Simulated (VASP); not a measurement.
# MgS in VASP: relaxation of the atoms with PBE+D3(BJ)

Aim: the relaxation of the atoms of MgS with PBE+D3(BJ).

All numbers are computed with VASP 6.6.1; they aren't measurements. Logs are shortened: lines on timing, memory, paths and dates and some standing lists are left out, and cuts for length are marked.

## Step 1: The slab as given

The cell holds a slab with vacuum, 12 atoms: a = 3.641 Å, b = 3.641 Å, c = 26.873 Å, α = 90.00°, β = 90.00°, γ = 90.00°.

The cell was built by a generator and needn't be a form met in nature.

## Step 2: Relaxation of the atoms, PBE+D3(BJ)

INCAR reads:

```
SYSTEM = MgS
PREC = Accurate
ENCUT = 520
EDIFF = 1E-6
ISMEAR = 0
SIGMA = 0.03
LREAL = .False.
LASPH = .True.
NELM = 120
ALGO = Fast
ISIF = 2
LWAVE = .False.
LCHARG = .False.
LDIPOL = .True.
IDIPOL = 3
DIPOL = 0.5 0.5 0.500
GGA = PE
IVDW = 12
IBRION = 2
NSW = 90
EDIFFG = -0.01
KPAR = 4
```

KPOINTS reads:

```
regular mesh
0
Gamma
  7 7 1
  0 0 0
```

POSCAR reads:

```
MgS
1.0
    3.6409635300      0.0000000000      0.0000000000
    0.0000000000      3.6409635300      0.0000000000
    0.0000000000      0.0000000000     26.8727500000
Mg S
6 6
Direct
    0.0000000000      0.0000000000      0.2604869200
    0.5000000000      0.5000000000      0.3562921500
    0.0000000000      0.0000000000      0.4520973800
    0.5000000000      0.5000000000      0.5479026200
    0.0000000000      0.0000000000      0.6437078500
    0.5000000000      0.5000000000      0.7395130800
    0.5000000000      0.5000000000      0.2604869200
    0.0000000000      0.0000000000      0.3562921500
    0.5000000000      0.5000000000      0.4520973800
    0.0000000000      0.0000000000      0.5479026200
    0.5000000000      0.5000000000      0.6437078500
    0.0000000000      0.0000000000      0.7395130800
```

Potentials or basis: VASP PAW PBE potentials, release 64 (Mg, S).

On the command line:

```
cat potpaw_PBE.64/Mg/POTCAR potpaw_PBE.64/S/POTCAR > POTCAR
mpirun -np 4 vasp_std > vasp.out
```

OUTCAR:

```text
SYSTEM = MgS
   PREC = Accurate
   ENCUT = 520
   EDIFF = 1E-6
   ISMEAR = 0
   LREAL = .False.
   LASPH = .True.
   NELM = 120
   ISIF = 2
   GGA = PE
   IVDW = 12
   IBRION = 2
   NSW = 90
   EDIFFG = -0.01
 IVDW          = 12

 ion  position               nearest neighbor table
   1  0.000  0.000  0.260-   8 2.57   7 2.57   7 2.57   7 2.57   7 2.57   2 3.64   2 3.64   2 3.64
                             2 3.64
   2  0.500  0.500  0.356-   9 2.57   7 2.57   8 2.57   8 2.57   8 2.57   8 2.57   3 3.64   3 3.64
                             3 3.64   3 3.64   1 3.64   1 3.64   1 3.64   1 3.64
   3  0.000  0.000  0.452-   8 2.57   9 2.57   9 2.57   9 2.57   9 2.57  10 2.57   2 3.64   2 3.64
                             2 3.64   2 3.64   4 3.64   4 3.64   4 3.64   4 3.64
   4  0.500  0.500  0.548-  11 2.57  10 2.57  10 2.57  10 2.57  10 2.57   9 2.57   5 3.64   5 3.64
                             5 3.64   5 3.64   3 3.64   3 3.64   3 3.64   3 3.64
   5  0.000  0.000  0.644-  10 2.57  12 2.57  11 2.57  11 2.57  11 2.57  11 2.57   4 3.64   4 3.64
                             4 3.64   4 3.64   6 3.64   6 3.64   6 3.64   6 3.64
   6  0.500  0.500  0.740-  11 2.57  12 2.57  12 2.57  12 2.57  12 2.57   5 3.64   5 3.64   5 3.64
                             5 3.64
   7  0.500  0.500  0.260-   2 2.57   1 2.57   1 2.57   1 2.57   1 2.57
   8  0.000  0.000  0.356-   3 2.57   1 2.57   2 2.57   2 2.57   2 2.57   2 2.57
   9  0.500  0.500  0.452-   2 2.57   3 2.57   3 2.57   3 2.57   3 2.57   4 2.57
  10  0.000  0.000  0.548-   5 2.57   4 2.57   4 2.57   4 2.57   4 2.57   3 2.57
  11  0.500  0.500  0.644-   4 2.57   6 2.57   5 2.57   5 2.57   5 2.57   5 2.57
  12  0.000  0.000  0.740-   5 2.57   6 2.57   6 2.57   6 2.57   6 2.57

  LATTYP: Found a simple tetragonal cell.
 ALAT       =     3.6409635300
 C/A-ratio  =     7.3806699184

  Lattice vectors:

 A1 = (   3.6409635300,   0.0000000000,   0.0000000000)
 A2 = (   0.0000000000,   3.6409635300,   0.0000000000)
 A3 = (   0.0000000000,   0.0000000000,  26.8727500000)

Analysis of symmetry for initial positions (statically):
=====================================================================
 Subroutine PRICEL returns:
 Original cell was already a primitive cell.

 Routine SETGRP: Setting up the symmetry group for a
 simple tetragonal supercell.

 Subroutine GETGRP returns: Found 16 space group operations
 (whereof  8 operations were pure point group operations)
 out of a pool of 16 trial point group operations.

The static configuration has the point symmetry C_4v.
 The point group associated with its full space group is D_4h.

Analysis of symmetry for dynamics (positions and initial velocities):
=====================================================================
 Subroutine PRICEL returns:
 Original cell was already a primitive cell.

 Routine SETGRP: Setting up the symmetry group for a
 simple tetragonal supercell.

 Subroutine GETGRP returns: Found 16 space group operations
 (whereof  8 operations were pure point group operations)
 out of a pool of 16 trial point group operations.

The dynamic configuration has the point symmetry C_4v.
 The point group associated with its full space group is D_4h.

 Subroutine INISYM returns: Found 16 space group operations
 (whereof  8 operations are pure point group operations),
 and found     1 'primitive' translations

----------------------------------------------------------------------------------------

                                     Primitive cell

  volume of cell :     356.2417

  direct lattice vectors                    reciprocal lattice vectors
     3.640963530  0.000000000  0.000000000     0.274652573  0.000000000  0.000000000
     0.000000000  3.640963530  0.000000000     0.000000000  0.274652573  0.000000000
     0.000000000  0.000000000 26.872750000     0.000000000  0.000000000  0.037212418

  length of vectors
     3.640963530  3.640963530 26.872750000     0.274652573  0.274652573  0.037212418

  position of ions in fractional coordinates (direct lattice)
     0.000000000  0.000000000  0.260486920
     0.500000000  0.500000000  0.356292150
     0.000000000  0.000000000  0.452097380
     0.500000000  0.500000000  0.547902620
     0.000000000  0.000000000  0.643707850
     0.500000000  0.500000000  0.739513080
     0.500000000  0.500000000  0.260486920
     0.000000000  0.000000000  0.356292150
     0.500000000  0.500000000  0.452097380
     0.000000000  0.000000000  0.547902620
     0.500000000  0.500000000  0.643707850
     0.000000000  0.000000000  0.739513080

  ion indices of the primitive-cell ions
   primitive index   ion index
                 1           1
                 2           2
                 3           3
                 4           4
                 5           5
                 6           6
                 7           7
                 8           8
                 9           9
                10          10
                11          11
                12          12

----------------------------------------------------------------------------------------

 KPOINTS: regular mesh

Automatic generation of k-mesh.
 Grid dimensions read from file:
 generate k-points for:    7    7    1

 Generating k-lattice:

  Cartesian coordinates                     Fractional coordinates (reciprocal lattice)
     0.039236082  0.000000000  0.000000000     0.142857143  0.000000000  0.000000000
     0.000000000  0.039236082  0.000000000     0.000000000  0.142857143  0.000000000
     0.000000000  0.000000000  0.037212418     0.000000000  0.000000000  1.000000000

  Length of vectors
     0.039236082  0.039236082  0.037212418

  Shift w.r.t. Gamma in fractional coordinates (k-lattice)
     0.000000000  0.000000000  0.000000000

 Subroutine IBZKPT returns following result:
 ===========================================

 Found     10 irreducible k-points:

 Following reciprocal coordinates:
            Coordinates               Weight
  0.000000  0.000000  0.000000      1.000000
  0.142857  0.000000  0.000000      4.000000
  0.285714  0.000000  0.000000      4.000000
  0.428571  0.000000  0.000000      4.000000
  0.142857  0.142857  0.000000      4.000000
  0.285714  0.142857  0.000000      8.000000
  0.428571  0.142857  0.000000      8.000000
  0.285714  0.285714  0.000000      4.000000
  0.428571  0.285714  0.000000      8.000000
  0.428571  0.428571  0.000000      4.000000
   k-points           NKPTS =     10   k-points in BZ     NKDIM =     10   number of bands    NBANDS=     31
   number of dos      NEDOS =    301   number of ions     NIONS =     12
   total plane-waves  NPLWV = 156800
   dimension x,y,z NGX =    28 NGY =   28 NGZ =  200
   dimension x,y,z NGXF=    56 NGYF=   56 NGZF=  400
   ions per type =               6   6
   NGX,Y,Z   is equivalent  to a cutoff of  12.78, 12.78, 12.37 a.u.
   NGXF,Y,Z  is equivalent  to a cutoff of  25.57, 25.57, 24.75 a.u.
 SYSTEM =  MgS
   PREC   = accura    normal or accurate (medium, high low for compatibility)
   ISTART =      0    job   : 0-new  1-cont  2-samecut
   ICHARG =      2    charge: 1-file 2-atom 10-const
   ISPIN  =      1    spin polarized calculation?
   LNONCOLLINEAR =      F non collinear calculations
   LSORBIT =      F    spin-orbit coupling
   LASPH  =      T    aspherical Exc in radial PAW
   ENCUT  =  520.0 eV  38.22 Ry    6.18 a.u.   6.77  6.77 49.97*2*pi/ulx,y,z
   NELM   =    120;   NELMIN=  2; NELMDL= -5     # of ELM steps
   EDIFF  = 0.1E-05   stopping-criterion for ELM
   LREAL  =      F    real-space projection
   EDIFFG = -.1E-01   stopping-criterion for IOM
   NSW    =     90    number of steps for IOM
   IBRION =      2    ionic relax: 0-MD 1-quasi-New 2-CG
   NFREE  =      1    steps in history (QN), initial steepest desc. (CG)
   ISIF   =      2    stress and relaxation
   ISYM   =      2    0-nonsym 1-usesym 2-fastsym
   POTIM  = 0.5000    time-step for ionic-motion
   TEBEG  =    0.0;   TEEND  =   0.0 temperature during run
   PSTRESS=    0.0 pullay stress
   NELECT =      48.0000    total number of electrons
   NUPDOWN=      -1.0000    fix difference up-down
   EMIN   =  10.00;   EMAX   =-10.00  energy-range for DOS
   EFERMI =   0.00;   METHOD = LEGACY
   ISMEAR =     0;   SIGMA  =   0.03  broadening in eV -4-tet -1-fermi 0-gaus
   EFERMI_NEDOS =   21; number of points for ismear=-14 and -15
   IALGO  =     68    algorithm
   IMIX   =      4    mixing-type and parameters
     AMIX     =   0.40;   BMIX     =  1.00
     AMIX_MAG =   1.60;   BMIX_MAG =  1.00
  volume/ion in A,a.u.               =      29.69       200.34
  Fermi-wavevector in a.u.,A,eV,Ry     =   0.839280  1.586010  9.583825  0.704391
  Thomas-Fermi vector in A             =   1.953473
   LORBIT       =      0    0 simple, 1 ext, 2 COOP (PROOUT), +10 PAW based schemes
   GGA     = PE    functional components
   LHFCALC =     F    Hartree Fock is set to
   AEXX    =    0.0000 exact exchange contribution
   IVDW    =    12    specifies the selected vdW correction
   LEPSILON=     F    determine dielectric tensor
   LRPA    =     F    only Hartree local field effects (RPA)
 conjugate gradient relaxation of ions
 non-spin polarized calculation
 RMM-DIIS sequential band-by-band and
 Gauss-broadening in eV      SIGMA  =   0.03
  energy-cutoff  :      520.00
  volume of cell :      356.24
 maximum number of plane-waves:      9648
 NGX is ok and might be reduce to    28
   NGX = 13   NGY = 13   NGZ = 99

--------------------------------------- Ionic step        1  -------------------------------------------

 number of electron      48.0000004 magnetization

 Free energy of the ion-electron system (eV)
  ---------------------------------------------------
  ext. energy  EPLUGINS =         0.00000000
  ---------------------------------------------------
  free energy    TOTEN  =       -50.19543069 eV

  energy without entropy =      -50.19543069  energy(sigma->0) =      -50.19543069

------------------------ aborting loop because EDIFF is reached ----------------------------------------

 Edisp (eV)   -3.80102

 E8    (eV) :    -1.5595

  FORCE on cell =-STRESS in cart. coord.  units (eV):
  Direction    XX          YY          ZZ          XY          YZ          ZX
  --------------------------------------------------------------------------------------
  -------------------------------------------------------------------------------------
  Total      -2.19688    -2.19688     0.07717     0.00000     0.00000     0.00000
  in kB      -9.88035    -9.88035     0.34709     0.00000     0.00000     0.00000
  external pressure =       -6.47 kB  Pullay stress =        0.00 kB
[... 127 lines left out ...]
  FREE ENERGIE OF THE ION-ELECTRON SYSTEM (eV)
  ---------------------------------------------------
  free  energy   TOTEN  =       -54.1068010625 eV

  energy  without entropy=      -54.1068010625  energy(sigma->0) =      -54.10680106

[... ionic steps 4 to 7 ...]

--------------------------------------- Ionic step        8  -------------------------------------------

 number of electron      48.0000004 magnetization

------------------------ aborting loop because EDIFF is reached ----------------------------------------

 Edisp (eV)   -3.79836

 E8    (eV) :    -1.5587
[... 89 lines left out ...]
  energy  without entropy=      -54.1311577047  energy(sigma->0) =      -54.13115770

--------------------------------------- Ionic step       10  -------------------------------------------

 number of electron      48.0000004 magnetization

 dipolmoment           0.000000      0.000000      0.000000 electrons x Angstroem

 Free energy of the ion-electron system (eV)
  ---------------------------------------------------
  ext. energy  EPLUGINS =         0.00000000
  ---------------------------------------------------
  free energy    TOTEN  =       -50.33308973 eV

  energy without entropy =      -50.33308973  energy(sigma->0) =      -50.33308973

 E-fermi :   0.0843     XC(G=0):  -6.1667

 val. band max:       -0.0603789750   @ k =   0.0000   0.0000   0.0000
 cond. band min:       3.0191925932   @ k =   0.4286   0.4286   0.0000
 fundamental gap:      3.0795715682
 Fermi energy:         0.0842988860

 k-point     1 :       0.0000    0.0000    0.0000
  band No.  band energies     occupation
      1     -12.7291      2.00000
      2     -12.4996      2.00000
      3     -12.0373      2.00000
      4     -11.6051      2.00000
      5     -11.3174      2.00000
      6     -11.1033      2.00000
[... 329 lines left out ...]
     30       4.7198      0.00000
     31       4.7240      0.00000

------------------------ aborting loop because EDIFF is reached ----------------------------------------

 vacuum level on the upper side and lower side of the slab       (xc-potential included)        -0.116        -0.116

 Edisp (eV)   -3.79811

 E8    (eV) :    -1.5586

  FORCE on cell =-STRESS in cart. coord.  units (eV):
  Direction    XX          YY          ZZ          XY          YZ          ZX
  --------------------------------------------------------------------------------------
  -------------------------------------------------------------------------------------
  Total      -2.33806    -2.33806     0.02153     0.00000     0.00000     0.00000
  in kB     -10.51528   -10.51528     0.09682     0.00000     0.00000     0.00000
  external pressure =       -6.98 kB  Pullay stress =        0.00 kB
[... 27 lines left out ...]
  FREE ENERGIE OF THE ION-ELECTRON SYSTEM (eV)
  ---------------------------------------------------
  free  energy   TOTEN  =       -54.1311970816 eV

  energy  without entropy=      -54.1311970816  energy(sigma->0) =      -54.13119708

 reached required accuracy - stopping structural energy minimisation

 vacuum level on the upper side and lower side of the slab         5.318         5.318
```

Wall time 5.3 min (4 MPI ranks of Intel Xeon Platinum 8488C (Sapphire Rapids), shared host); peak memory 0.47 GiB.

Results:

```
Free energy                  : -54.1312 eV
Energy gained by relaxing    : 11.2 meV/atom
Ionic steps                  : 10
Largest force after relaxing : 0.005 eV/Å
Band gap on the k mesh       : 3.08 eV, indirect (least direct gap 3.15 eV)
Dispersion energy per atom   : -0.317 eV
```

Forces in eV/Å, atoms in the order of the input:
```
Mg   0.000  0.000 -0.004
Mg   0.000  0.000 -0.003
Mg   0.000  0.000  0.005
Mg   0.000  0.000 -0.005
Mg   0.000  0.000  0.003
Mg   0.000  0.000  0.004
S    0.000  0.000 -0.004
S    0.000  0.000 -0.001
S    0.000  0.000  0.001
S    0.000  0.000 -0.001
S    0.000  0.000  0.001
S    0.000  0.000  0.004
```

Step by step:
```
step  energy change (eV)  largest force (eV/Å)  pressure (GPa)
   1              0.0000                0.6336           -0.65
   2             -0.0637                0.4223           -0.67
   3             -0.1103                0.2953           -0.71
   4             -0.1254                0.1592           -0.72
   5             -0.1282                0.1254           -0.74
   6             -0.1324                0.0742           -0.72
   7             -0.1347                0.0184           -0.70
   8             -0.1347                0.0121           -0.69
   9             -0.1347                0.0165           -0.69
  10             -0.1347                0.0045           -0.70
```

Final structure:
```
Mg S
1.0
     3.64096    0.00000    0.00000
     0.00000    3.64096    0.00000
     0.00000    0.00000   26.87275
Mg S
6 6
Direct
  0.00000 0.00000 0.26461
  0.50000 0.50000 0.35414
  0.00000 0.00000 0.45301
  0.50000 0.50000 0.54699
  0.00000 0.00000 0.64586
  0.50000 0.50000 0.73539
  0.50000 0.50000 0.25686
  0.00000 0.00000 0.35733
  0.50000 0.50000 0.45151
  0.00000 0.00000 0.54849
  0.50000 0.50000 0.64267
  0.00000 0.00000 0.74314
```

Expect the measured gap to be larger: semilocal functionals such as PBE lack the derivative discontinuity.
